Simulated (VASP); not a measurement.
A run of VASP 6.6.1:

Contents of POSCAR:

```
MgSe
1.0
    4.2811155441      0.0000000000      0.0000000000
   -2.1405577721      3.7075548177      0.0000000000
    0.0000000000      0.0000000000     24.6000000000
Mg Se
1 1
Direct
    0.3333333333      0.6666666667      0.3333333333
    0.6666666667      0.3333333333      0.3333333333
```

Contents of INCAR.step1:

```
ALGO = Normal
DIPOL = 0.5 0.5 0.333
EDIFF = 1E-5
ENCUT = 520
GGA = PE
IDIPOL = 3
ISIF = 2
ISMEAR = 0
LASPH = T
LCHARG = F
LDIPOL = T
LREAL = F
LWAVE = T
NBANDS = 11
NELM = 100
PREC = Accurate
SIGMA = 0.01
```

The input INCAR.step2:

```
ALGO = Normal
DIPOL = 0.5 0.5 0.333
EDIFF = 1E-6
ENCUT = 520
GGA = PE
HFSCREEN = 0.2079
IDIPOL = 3
ISIF = 2
ISMEAR = 0
ISTART = 1
LASPH = T
LCHARG = F
LDIPOL = T
LHFCALC = T
LREAL = F
LWAVE = F
NBANDS = 11
NELM = 100
PREC = Accurate
PRECFOCK = Normal
SIGMA = 0.01
```

KPOINTS

```
k-points
0
Gamma
  6 6 1
```

Potentials or basis: VASP PAW PBE potentials, release 64 (Mg, Se).

Run with:

```bash
$ cat potpaw_PBE.64/Mg/POTCAR potpaw_PBE.64/Se/POTCAR > POTCAR
$ cp INCAR.step1 INCAR
$ mpirun -np 1 vasp_std > vasp.out
$ cp INCAR.step2 INCAR
$ mpirun -np 1 vasp_std > vasp.out
```

Hardware: 1 thread of Intel(R) Xeon(R) Platinum 8259CL CPU @ 2.50GHz (Skylake/Cascade Lake) (shared host).

Task: Estimate the wall time of this run.

Result: Run time: 5.2 min on 1 thread of Intel(R) Xeon(R) Platinum 8259CL CPU @ 2.50GHz (Skylake/Cascade Lake), with other jobs on the host, peak memory 0.61 GiB. Counts: scf iterations 9, k points 7.
